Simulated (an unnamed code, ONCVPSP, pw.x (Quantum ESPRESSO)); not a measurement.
From atom to crystal: ONCV potential for Rb

```json
{
  "Element": "rubidium",
  "Generator": "ONCVPSP 4.0.1.1 (patched build)",
  "Type": "optimised norm-conserving Vanderbilt (ONCV)",
  "Functional": "PBE",
  "Relativity": "scalar-relativistic",
  "Frozen core": "[Ar] 3d10",
  "Valence charge": "9",
  "Reference configuration": "4s2 4p6 4d0.5 5s0.5",
  "Partial waves": "4s+5s: rc 2.25 bohr, ncon 4, nbas 7, qcut 6 1/bohr, 2 projectors; 4p: rc 2.75 bohr, ncon 3, nbas 7, qcut 4.9 1/bohr, 3 projectors, debl 1.1 Ha; 4d: rc 4.00 bohr, ncon 4, nbas 9, qcut 2.9 1/bohr, 3 projectors, debl 3.8 Ha",
  "Local potential": "polynomial inside 1.75 bohr (lpopt 5, dvloc0 4 Ha)",
  "Core correction": "none"
}
```

Atomic tests: cutoffs needed: 11 Ha and 13 Ha (the cutoffs (Ha) at which the residual kinetic energy of the hardest occupied pseudo-wave falls to 1 and 0.1 mHa per electron) The cutoffs count occupied waves only; projector 3 of the d channel, the hardest unoccupied one, needs 39 Ha at the loose tolerance.; ghost test: no bound ghost flagged; GHOST(+) flagged for d at 213.1 eV; configuration tests: 1 of 4 tests not solved or not reliable.

Crystal test: diamond Rb in pw.x 7.5, no spin, 8³ k-points, Fermi–Dirac smearing 0.01 Ry, cutoffs 35/140 Ry. The lattice is a test structure that the element need not adopt, and mesh and smearing are coarse.

pw.x input:

```
&control
  calculation='scf', prefix='x', pseudo_dir='./', outdir='./tmp', tstress=.true., disk_io='none'
/
&system
  ibrav=0, nat=2, ntyp=1, ecutwfc=35, ecutrho=140, nbnd=17,
  occupations='smearing', smearing='fd', degauss=0.01
/
&electrons
  conv_thr=1e-09, mixing_beta=0.4, electron_maxstep=70
/
ATOMIC_SPECIES
Rb 1.0 Rb.UPF
CELL_PARAMETERS angstrom
  0.00000000 5.21356174 5.21356174
  5.21356174 0.00000000 5.21356174
  5.21356174 5.21356174 0.00000000
ATOMIC_POSITIONS crystal
Rb 0.0000 0.0000 0.0000
Rb 0.2500 0.2500 0.2500
K_POINTS automatic
8 8 8 0 0 0
```

```bash
pw.x < Rb.scf.in > Rb.scf.out
```

Q: How does the run end?

A: Failed (allocate_radial_grid: mesh>ndmx). Atomic configuration tests: 1 of 4 tests not solved or not reliable. The log shows:

```
Error in routine allocate_radial_grid (1):
     mesh>ndmx
```
